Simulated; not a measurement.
Level of theory: DFT PBE, scalar-relativistic, plane waves, PAW. Cutoff 420 eV, Γ-centred meshes of about 0.25 Å⁻¹ or finer for metals and 0.3 Å⁻¹ for insulators (2π included), Gaussian smearing. No spin polarisation.

These are static total energies at zero pressure.

Compare these two cells of La2Ta, each relaxed at this level.

A.

```xyz
3
Lattice="5.4615 0.0000 0.0000 -2.7307 4.7298 0.0000 0.0000 0.0000 3.1539" Properties=species:S:1:pos:R:3 pbc="T T T"
La    0.0000    3.1532    1.5770
La    2.7307    1.5766    1.5770
Ta    0.0000    0.0000    0.0000
```

B.

```xyz
3
Lattice="1.6620 0.9595 8.8493 -1.6620 0.9595 8.8493 0.0000 -1.9191 8.8493" Properties=species:S:1:pos:R:3 pbc="T T T"
La    0.0000    0.0000    7.0663
La    0.0000    0.0000   19.4815
Ta    0.0000    0.0000   13.2739
```

**Question.** Which is lower in energy, and by how much?

**Answer.** B is lower, by 6 meV/atom. A has space group P6/mmm (No. 191), 27.2 Å³/atom and no gap on its mesh; B has space group R-3m (No. 166), 28.2 Å³/atom and no gap. Counting all near atoms (those within 1.25 times the shortest distance at each site; a plus sign parts nearer from farther groups), A has La 5+6, Ta 2+12 and B has La 9+3, Ta 12. The lower one is the more open, so pressure narrows the difference. Even the lower one lies +0.52 eV/atom against the reference forms of the elements (uncorrected), so neither is stable at this level. In A, La is surrounded by 5 La at 3.15 Å, 6 Ta at 3.53 Å and 6 La at 4.46 Å; Ta has 2 Ta at 3.15 Å and 12 La at 3.53 Å. In B, La is surrounded by 3 Ta at 3.27 Å, 6 La at 3.32 Å and 3 La at 4.05 Å; around Ta lie 6 La at 3.27 Å and 6 Ta at 3.32 Å. Both come from trial cells of a structure search, whose lowest cell (C2/m, 30.3 Å³/atom) lies 231 meV/atom below the lower of the two.

For metals, differences of a few meV/atom aren't resolved. Spin–orbit coupling, which can matter for Ta, is left out. A magnetic state wasn't ruled out in cells without spin, among them P6/mmm, R-3m. Cells relaxed within their symmetry can be saddle points. Some structure types and database cells were kept out of the candidates from the start, so a known form may be missing.

Cost: 3 of the runs behind this (PBE cell relaxation; inputs of 3 to 6 atoms) took 25 s to 7.6 min of wall time each, on one thread of Arm Neoverse V1. Launch command: `dft run input.yaml --threads 1 --pin off --max-ram 2560MiB --backend cpu --events-out ev --progress --plain --runs-dir out`. The hosts were shared, and the program was a development build.
